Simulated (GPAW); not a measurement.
Write an ASE script for GPAW 26.7.0 that does the following.

- Task: single point
- Functional: PBE
- Potentials or basis: GPAW PAW data sets (gpaw-data 1.2.1)
- Cutoff: 600 eV
- Basis: pw
- k mesh: 7 × 7 × 6
- Occupations: fermi-dirac, width 0.05 eV
- Spin: collinear spin, ferromagnetic start
- Starting moments: [2.0, 0.0] μB
- Maxiter: 150

Crystal: CoS.

```
Co S
1.0
     3.45552    0.03456    0.00000
    -1.69784    2.97529    0.00000
     0.00000    0.00000    3.37242
Co S
1 1
Direct
  0.00000 0.00000 0.00000
  0.66667 0.33333 0.50000
```

The cell comes from a database or a generator and needn't be the stable form of this composition.

The cell isn't the ideal one: strain = 0.02.

One way to write it, as run:

run.py

```python
from ase import Atoms
from ase.dft.bandgap import bandgap
from ase.io import write
from ase.units import GPa
from gpaw import GPAW, PW

atoms = Atoms(['Co', 'S'],
              cell=[[3.45552284, 0.0345552284, 0.0],
                    [-1.6978357144, 2.9752929458, 0.0],
                    [0.0, 0.0, 3.37241909]],
              scaled_positions=[[0.0, 0.0, 0.0],
                                [0.6666666667, 0.3333333333, 0.5]],
              pbc=True)
atoms.set_initial_magnetic_moments([2.0, 0.0])

calc = GPAW(mode=PW(600),
            xc='PBE',
            kpts={'size': (7, 7, 6), 'gamma': True},
            occupations={'name': 'fermi-dirac', 'width': 0.05},
            nbands=17,
            convergence={'density': 1e-05, 'energy': 1e-05},
            maxiter=150,
            txt='gpaw.txt')
atoms.calc = calc
energy = atoms.get_potential_energy()
forces = atoms.get_forces()
stress = atoms.get_stress()
calc.write('gs.gpw')
write('result.traj', atoms)
print(f'Energy: {energy:.6f} eV')
print('Forces (eV/A):')
print(forces.round(4))
print('Stress (GPa):', (stress / GPa).round(3))
print('Moments:', calc.get_magnetic_moments().round(3))
print('Fermi level:', round(calc.get_fermi_level(), 4), 'eV')
print(f'Gap: {bandgap(calc)[0]:.4f} eV, direct: {bandgap(calc, direct=True)[0]:.4f} eV')
```

Potentials or basis: GPAW PAW data sets (gpaw-data 1.2.1), pw.

Run with:

```bash
$ OMP_NUM_THREADS=1 python run.py
```

Results of the run:

```yaml
Pressure: -15.6 GPa
Largest_force: 0.110 eV/Å
Band_gap_on_the_k_mesh: none (metal or under the smearing width)
Net_moment: 2.33 μB per cell
Site_moments: Co +2.05; S +0.13 μB
```

Caveat: the density grid can change from cell to cell, which puts small steps into energies and stress; a cell with one magnetic atom can't hold antiferromagnetic order, which such compounds often take.

It took 2.3 min on 1 thread of Arm Neoverse V1, with other jobs on the host, peak memory 0.23 GiB.
